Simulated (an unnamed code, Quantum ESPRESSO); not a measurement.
# Tuning the work function of Fe(100), part 5 of 8

Aim: how a monolayer of each of several elements shifts the work function of Fe(100).

Quantum ESPRESSO 7.5; plane-wave DFT, PBE, GBRV ultrasoft pseudopotentials; geometry by the unnamed code with PAW datasets.

So far. Step 6 (SCF with pw.x, Si overlayer): The covered face stands at 4.52 eV against 3.86 eV when clean. Step 6 (SCF with pw.x, Si overlayer): Inside the slab this potential holds the local part of the pseudopotentials, which can be repulsive at the nuclei; only its value in the vacuum has a meaning of its own.

### 7. Projections on atomic orbitals, Si overlayer

Contents of Si.pdos.in:

```
&projwfc
  prefix = 'Si.esm'
  outdir = './out'
  filpdos = 'Si.pdos'
  Emin = -12.2
  Emax = -0.2
  DeltaE = 0.1
  ngauss = 0
  degauss = 0.01
/
```

The run is started by

```bash
> OMP_NUM_THREADS=1 mpirun -n 4 projwfc.x -in Si.pdos.in > Si.pdos.out
```

Numbers of over 12 decimals in the logs are rounded to 6 here.

Output:

```text
[banner, memory and clock lines left out]
Program PROJWFC v.7.5 starts

          URL

     ./out/Si.esm.save/

     IMPORTANT: XC functional enforced from input :
     Exchange-correlation= PBE
                           (   1   4   3   4   0   0   0)
     Any further DFT definition will be discarded
     Please, verify this is what you really want

     Check: negative core charge=   -0.000028

     negative rho (up, down):  5.538E-04 1.085E-03

     Gaussian broadening (read from input): ngauss,degauss=   0    0.010000

     Calling projwave ....
     one sub-group per band group will be used

     linear algebra parallelized on   4 procs

  Problem Sizes
  natomwfc =           69
  nx       =           35
  nbnd     =           50
  nkstot   =           30
  npwx     =         1539
  nkb      =          108

     Atomic states used for projection
     (read from pseudopotential files):

     state #   1: atom   1 (Fe ), wfc  1 (l=0 m= 1)
     state #   2: atom   1 (Fe ), wfc  2 (l=1 m= 1)
     state #   3: atom   1 (Fe ), wfc  2 (l=1 m= 2)
     state #   4: atom   1 (Fe ), wfc  2 (l=1 m= 3)
     state #   5: atom   1 (Fe ), wfc  3 (l=2 m= 1)
     state #   6: atom   1 (Fe ), wfc  3 (l=2 m= 2)
     state #   7: atom   1 (Fe ), wfc  3 (l=2 m= 3)
     state #   8: atom   1 (Fe ), wfc  3 (l=2 m= 4)
     state #   9: atom   1 (Fe ), wfc  3 (l=2 m= 5)
     state #  10: atom   1 (Fe ), wfc  4 (l=0 m= 1)
     state #  11: atom   1 (Fe ), wfc  5 (l=1 m= 1)
     state #  12: atom   1 (Fe ), wfc  5 (l=1 m= 2)
     state #  13: atom   1 (Fe ), wfc  5 (l=1 m= 3)
     state #  14: atom   2 (Fe ), wfc  1 (l=0 m= 1)
     state #  15: atom   2 (Fe ), wfc  2 (l=1 m= 1)
     state #  16: atom   2 (Fe ), wfc  2 (l=1 m= 2)
     state #  17: atom   2 (Fe ), wfc  2 (l=1 m= 3)
     state #  18: atom   2 (Fe ), wfc  3 (l=2 m= 1)
     state #  19: atom   2 (Fe ), wfc  3 (l=2 m= 2)
     state #  20: atom   2 (Fe ), wfc  3 (l=2 m= 3)
     state #  21: atom   2 (Fe ), wfc  3 (l=2 m= 4)
     state #  22: atom   2 (Fe ), wfc  3 (l=2 m= 5)
     state #  23: atom   2 (Fe ), wfc  4 (l=0 m= 1)
     state #  24: atom   2 (Fe ), wfc  5 (l=1 m= 1)
     state #  25: atom   2 (Fe ), wfc  5 (l=1 m= 2)
     state #  26: atom   2 (Fe ), wfc  5 (l=1 m= 3)
     state #  27: atom   3 (Fe ), wfc  1 (l=0 m= 1)
     state #  28: atom   3 (Fe ), wfc  2 (l=1 m= 1)
     state #  29: atom   3 (Fe ), wfc  2 (l=1 m= 2)
     state #  30: atom   3 (Fe ), wfc  2 (l=1 m= 3)
     state #  31: atom   3 (Fe ), wfc  3 (l=2 m= 1)
     state #  32: atom   3 (Fe ), wfc  3 (l=2 m= 2)
     state #  33: atom   3 (Fe ), wfc  3 (l=2 m= 3)
     state #  34: atom   3 (Fe ), wfc  3 (l=2 m= 4)
     state #  35: atom   3 (Fe ), wfc  3 (l=2 m= 5)
     state #  36: atom   3 (Fe ), wfc  4 (l=0 m= 1)
     state #  37: atom   3 (Fe ), wfc  5 (l=1 m= 1)
     state #  38: atom   3 (Fe ), wfc  5 (l=1 m= 2)
     state #  39: atom   3 (Fe ), wfc  5 (l=1 m= 3)
     state #  40: atom   4 (Fe ), wfc  1 (l=0 m= 1)
     state #  41: atom   4 (Fe ), wfc  2 (l=1 m= 1)
     state #  42: atom   4 (Fe ), wfc  2 (l=1 m= 2)
     state #  43: atom   4 (Fe ), wfc  2 (l=1 m= 3)
     state #  44: atom   4 (Fe ), wfc  3 (l=2 m= 1)
     state #  45: atom   4 (Fe ), wfc  3 (l=2 m= 2)
     state #  46: atom   4 (Fe ), wfc  3 (l=2 m= 3)
     state #  47: atom   4 (Fe ), wfc  3 (l=2 m= 4)
     state #  48: atom   4 (Fe ), wfc  3 (l=2 m= 5)
     state #  49: atom   4 (Fe ), wfc  4 (l=0 m= 1)
     state #  50: atom   4 (Fe ), wfc  5 (l=1 m= 1)
     state #  51: atom   4 (Fe ), wfc  5 (l=1 m= 2)
     state #  52: atom   4 (Fe ), wfc  5 (l=1 m= 3)
     state #  53: atom   5 (Fe ), wfc  1 (l=0 m= 1)
     state #  54: atom   5 (Fe ), wfc  2 (l=1 m= 1)
     state #  55: atom   5 (Fe ), wfc  2 (l=1 m= 2)
     state #  56: atom   5 (Fe ), wfc  2 (l=1 m= 3)
     state #  57: atom   5 (Fe ), wfc  3 (l=2 m= 1)
     state #  58: atom   5 (Fe ), wfc  3 (l=2 m= 2)
     state #  59: atom   5 (Fe ), wfc  3 (l=2 m= 3)
     state #  60: atom   5 (Fe ), wfc  3 (l=2 m= 4)
     state #  61: atom   5 (Fe ), wfc  3 (l=2 m= 5)
     state #  62: atom   5 (Fe ), wfc  4 (l=0 m= 1)
     state #  63: atom   5 (Fe ), wfc  5 (l=1 m= 1)
     state #  64: atom   5 (Fe ), wfc  5 (l=1 m= 2)
     state #  65: atom   5 (Fe ), wfc  5 (l=1 m= 3)
     state #  66: atom   6 (Si ), wfc  1 (l=0 m= 1)
     state #  67: atom   6 (Si ), wfc  2 (l=1 m= 1)
     state #  68: atom   6 (Si ), wfc  2 (l=1 m= 2)
     state #  69: atom   6 (Si ), wfc  2 (l=1 m= 3)

[... projections of each state ...]
Lowdin Charges:

     Atom #   1: total charge =  15.7801, s =  2.5067, p =  6.9453, d =  6.3281,
                 spin up      =   9.4755, s =  1.2596,
                 spin up      =   9.4755, p =  3.4787, pz=  1.1339, px=  1.1724, py=  1.1724,
                 spin up      =   9.4755, d =  4.7372, dz2=  0.9608, dxz=  0.9505, dyz=  0.9505, dx2-y2=  0.9362, dxy=  0.9392,
                 spin down    =   6.3046, s =  1.2471,
                 spin down    =   6.3046, p =  3.4666, pz=  1.0992, px=  1.1837, py=  1.1837,
                 spin down    =   6.3046, d =  1.5909, dz2=  0.2776, dxz=  0.3171, dyz=  0.3171, dx2-y2=  0.2978, dxy=  0.3812,
                 polarization =   3.1709, s =  0.0125, p =  0.0121, d =  3.1463,
     Atom #   2: total charge =  16.0548, s =  2.4182, p =  7.2509, d =  6.3857,
                 spin up      =   9.2416, s =  1.1945,
                 spin up      =   9.2416, p =  3.5532, pz=  1.1925, px=  1.1804, py=  1.1804,
                 spin up      =   9.2416, d =  4.4938, dz2=  0.9112, dxz=  0.8867, dyz=  0.8867, dx2-y2=  0.9025, dxy=  0.9066,
                 spin down    =   6.8132, s =  1.2237,
                 spin down    =   6.8132, p =  3.6977, pz=  1.2413, px=  1.2282, py=  1.2282,
                 spin down    =   6.8132, d =  1.8918, dz2=  0.2690, dxz=  0.4643, dyz=  0.4643, dx2-y2=  0.2542, dxy=  0.4401,
                 polarization =   2.4284, s = -0.0292, p = -0.1445, d =  2.6020,
     Atom #   3: total charge =  15.9446, s =  2.4041, p =  7.1960, d =  6.3445,
                 spin up      =   9.2520, s =  1.1923,
                 spin up      =   9.2520, p =  3.5239, pz=  1.1733, px=  1.1753, py=  1.1753,
                 spin up      =   9.2520, d =  4.5358, dz2=  0.9351, dxz=  0.8936, dyz=  0.8936, dx2-y2=  0.9219, dxy=  0.8915,
                 spin down    =   6.6925, s =  1.2118,
                 spin down    =   6.6925, p =  3.6720, pz=  1.2239, px=  1.2241, py=  1.2241,
                 spin down    =   6.6925, d =  1.8087, dz2=  0.2533, dxz=  0.4311, dyz=  0.4311, dx2-y2=  0.2784, dxy=  0.4149,
                 polarization =   2.5595, s = -0.0195, p = -0.1481, d =  2.7271,
     Atom #   4: total charge =  15.9657, s =  2.3985, p =  7.2140, d =  6.3532,
                 spin up      =   9.2395, s =  1.1904,
                 spin up      =   9.2395, p =  3.5423, pz=  1.1888, px=  1.1767, py=  1.1767,
                 spin up      =   9.2395, d =  4.5068, dz2=  0.9107, dxz=  0.8809, dyz=  0.8809, dx2-y2=  0.9256, dxy=  0.9087,
                 spin down    =   6.7262, s =  1.2081,
                 spin down    =   6.7262, p =  3.6718, pz=  1.2226, px=  1.2246, py=  1.2246,
                 spin down    =   6.7262, d =  1.8464, dz2=  0.2652, dxz=  0.4454, dyz=  0.4454, dx2-y2=  0.2570, dxy=  0.4335,
                 polarization =   2.5132, s = -0.0176, p = -0.1295, d =  2.6604,
     Atom #   5: total charge =  16.3593, s =  2.4100, p =  7.3671, d =  6.5822,
                 spin up      =   9.1446, s =  1.2049,
                 spin up      =   9.1446, p =  3.6528, pz=  1.2130, px=  1.2199, py=  1.2199,
                 spin up      =   9.1446, d =  4.2869, dz2=  0.9080, dxz=  0.8346, dyz=  0.8346, dx2-y2=  0.8920, dxy=  0.8176,
                 spin down    =   7.2147, s =  1.2052,
                 spin down    =   7.2147, p =  3.7142, pz=  1.2310, px=  1.2416, py=  1.2416,
                 spin down    =   7.2147, d =  2.2953, dz2=  0.3412, dxz=  0.5429, dyz=  0.5429, dx2-y2=  0.2994, dxy=  0.5690,
                 polarization =   1.9299, s = -0.0003, p = -0.0614, d =  1.9916,
     Atom #   6: total charge =   3.4232, s =  1.1381, p =  2.2852, d =  0.0000,
                 spin up      =   1.8362, s =  0.6187,
                 spin up      =   1.8362, p =  1.2175, pz=  0.5085, px=  0.3545, py=  0.3545,
                 spin up      =   1.8362, d =  0.0000, dz2=  0.0000, dxz=  0.0000, dyz=  0.0000, dx2-y2=  0.0000, dxy=  0.0000,
                 spin down    =   1.5871, s =  0.5194,
                 spin down    =   1.5871, p =  1.0677, pz=  0.3069, px=  0.3804, py=  0.3804,
                 spin down    =   1.5871, d =  0.0000, dz2=  0.0000, dxz=  0.0000, dyz=  0.0000, dx2-y2=  0.0000, dxy=  0.0000,
                 polarization =   0.2491, s =  0.0993, p =  0.1498, d =  0.0000,
     Spilling Parameter:   0.0056

Note: The following floating-point exceptions are signalling: IEEE_DIVIDE_BY_ZERO IEEE_UNDERFLOW_FLAG
Note: The following floating-point exceptions are signalling: IEEE_DIVIDE_BY_ZERO IEEE_UNDERFLOW_FLAG
Note: The following floating-point exceptions are signalling: IEEE_DIVIDE_BY_ZERO IEEE_UNDERFLOW_FLAG
Note: The following floating-point exceptions are signalling: IEEE_DIVIDE_BY_ZERO IEEE_UNDERFLOW_FLAG
```

This step gave:

| Quantity | Value |
| --- | --- |
| spilling of the projection | 0.0056 |

Projected DOS an atom, spin up over height of the atomic layer and energy from the Fermi level. Columns are the atomic layers from the bottom up.

Ten even steps from '0' (0.01 states/eV) to '9' (2.39 states/eV), each cell a mean:
```
000000
000011
000000
011111
133342
286660
387740
733250
522220
933540
645640
644530
432220
233331
011110
000010
000000
000000
000000
000000
000000
000000
```
Columns: height of the atomic layer (Å) from -3.46 to 3.46 (not evenly spaced); rows upwards: energy from the Fermi level (eV) from -8 to 1.3.

Projected DOS an atom, spin dn over height of the atomic layer and energy from the Fermi level. Columns are the atomic layers from the bottom up.

Values in states/eV, 22 rows by 6 columns, each cell a mean:
```
1.68 0.96 0.73 1.24 0.96 0.31
1.15 0.37 0.38 0.66 0.74 0.44
2.06 0.33 0.57 0.36 0.66 0.25
0.92 0.45 0.41 0.22 0.68 0.08
0.72 0.81 0.71 0.55 0.68 0.07
1.03 1.23 1.26 1.10 0.97 0.13
0.89 1.09 1.12 1.19 0.92 0.13
0.38 0.53 0.51 0.85 0.87 0.17
0.46 0.71 0.51 0.47 0.49 0.17
0.39 0.49 0.44 0.44 0.48 0.19
0.20 0.31 0.34 0.39 0.44 0.28
0.13 0.24 0.26 0.26 0.35 0.30
0.12 0.16 0.17 0.22 0.35 0.35
0.06 0.10 0.11 0.11 0.18 0.18
0.09 0.13 0.13 0.14 0.17 0.17
0.07 0.11 0.12 0.09 0.07 0.06
0.03 0.04 0.03 0.05 0.09 0.12
0.04 0.09 0.10 0.07 0.05 0.05
0.02 0.03 0.04 0.04 0.05 0.07
0.03 0.05 0.05 0.05 0.10 0.15
0.02 0.04 0.04 0.03 0.05 0.06
0.00 0.00 0.00 0.02 0.17 0.24
```
Columns: height of the atomic layer (Å) from -3.46 to 3.46 (not evenly spaced); rows upwards: energy from the Fermi level (eV) from -8 to 1.3.

The atomic orbitals miss 0.6 % of the occupied states; for empty states the projections can miss much more.

### 8. Relaxation with the unnamed code, Ge overlayer

Level of this step: plane-wave DFT, PBE, unnamed-code PAW (unnamed code).

System of this step: Fe(100), 5 layers, one monolayer of Ge on hollow sites. The cell holds 6 atoms: 5 Fe and 1 Ge. Its edges and angles: a = 2.870 Å, b = 2.870 Å, c = 24.740 Å, α = 90.0°, β = 90.0°, γ = 90.0°. It derives from Fe. Vacuum lies along c.

Contents of input.yaml:

```yaml
crystal:
  lattice:
    - [2.87, 0.0, 0.0]
    - [0.0, 2.87, 0.0]
    - [0.0, 0.0, 24.74]
  atoms:
    - { symbol: Fe, position: [0.0, 0.0, 0.3354890865], spin: 2.5 }
    - { symbol: Fe, position: [0.5, 0.5, 0.3934923201], spin: 2.5 }
    - { symbol: Fe, position: [0.0, 0.0, 0.4514955538], spin: 2.5 }
    - { symbol: Fe, position: [0.5, 0.5, 0.5094987874], spin: 2.5 }
    - { symbol: Fe, position: [0.0, 0.0, 0.567502021], spin: 2.5 }
    - { symbol: Ge, position: [0.5, 0.5, 0.6278888932] }
magnetization:
  spin_polarized: true
kpoints:
  mp_grid: { grid: [8, 8, 1] }
hamiltonian:
  xc: pbe
scf:
  occupations: { method: fermi_dirac, width: 0.1 }
  convergence: { dr2_threshold: 1.0e-08 }
efield:
  axis: 3
  dipole_correction: true
  ramp_position: 0.97
  ramp_width: 0.04
relax:
  f_tol: 0.01
  constraints: [{ sites: [0, 1, 2] }]
output:
  write_potential: true
  write_density: true
  volumetric_format: npy
```

The run is started by

```bash
> dft run input.yaml --threads 4 --pin off --max-ram 8192MiB --backend cpu --events-out ev --progress --plain --runs-dir out
```

Output:

```text
[...]
Crystal: 6 atoms, lattice volume = 203.781 Å³
Basis set: ecut = 420 eV, 3991 PW (Γ), exchange–correlation on 40×40×360 points (8 copies of the dense FFT grid, shifted against one another)
Bands: 64, of which v1, the nominal top of the filled ones, is band 47 counted from 1 (46 counted from 0)
[...]
atoms:
    - { symbol: Fe, position: [0.0, 0.0, 0.335489] }
    - { symbol: Fe, position: [0.5, 0.5, 0.3934923201] }
    - { symbol: Fe, position: [0.0, 0.0, 0.451496] }
    - { symbol: Fe, position: [0.5, 0.5, 0.509660] }
    - { symbol: Fe, position: [0, 0.0, 0.564186] }
    - { symbol: Ge, position: [0.5, 0.5, 0.625404] }
[key lines of the parts left out:]
SCF converged after 9 iterations
Magnetization: 12.2759 μB (53.1379 up, 40.8621 down)
Free energy (F): -26695.760417 eV
Fermi energy:    3.609806 eV
Dipole field:    D = -0.031528 V/Å  (p = -0.035505 e·Å, saw-weighted, corrected)
Work function:   Φ+ = 4.6286 eV   Φ− = 3.8487 eV
```

Run time: 53 s. Hardware: 4 threads; peak memory 0.75 GiB; 3.4 min of CPU time.

Step by step:

```csv
step,energy less that of the first step (eV),largest force component (eV/Å)
1,0.0000,0.5429
2,-0.0193,0.2739
3,-0.0242,0.0397
4,-0.0244,0.0127
5,-0.0244,0.0003
```

The atoms that moved most (Å):

```csv
atom,dx,dy,dz,length
Fe5,0.000,0.000,-0.082,0.082
Ge6,0.000,0.000,-0.061,0.061
```

The relaxed structure:

```xyz
6
Lattice="2.8700 0.0000 0.0000 0.0000 2.8700 0.0000 0.0000 0.0000 24.7400" Properties=species:S:1:pos:R:3
Fe    0.0000    0.0000    8.3000
Fe    1.4350    1.4350    9.7350
Fe    0.0000    0.0000   11.1700
Fe    1.4350    1.4350   12.6090
Fe    0.0000    0.0000   13.9580
Ge    1.4350    1.4350   15.4725
```

The relaxation lowers the energy by 4 meV an atom. Held were the atoms numbered 1, 2 and 3; the forces quoted are those on the free ones.

Read from the output:

- free energy: -26695.7604 eV
- energy at zero smearing: -26695.6644 eV
- smearing term TS: 0.1921 eV
- Fermi energy: 3.610 eV
- magnetization: 12.28 μB
- absolute magnetization: 12.98 μB
- site moments: 2.971, 2.385, 2.494, 2.343, 2.084, -0.01164 μB
- work function of the upper face: 4.629 eV
- work function of the lower face: 3.849 eV
- dipole along the normal: -0.03551 e·Å

[end of part 5 of 8]

[Logs are printed without paths, hosts, clocks, repeated set-up lines and the standing remarks that a program may print on its own settings, such as how far it seeks lower states.]

[Hosts, paths, dates, database ids (printed as entryN), source tags and the programs' standing remarks are cut or masked in the printed files.]

[Maps of the electrostatic potential energy from the unnamed code leave out the sawtooth potential of an applied field or a dipole correction, so their vacuum need not be flat; planar profiles and work functions include it.]
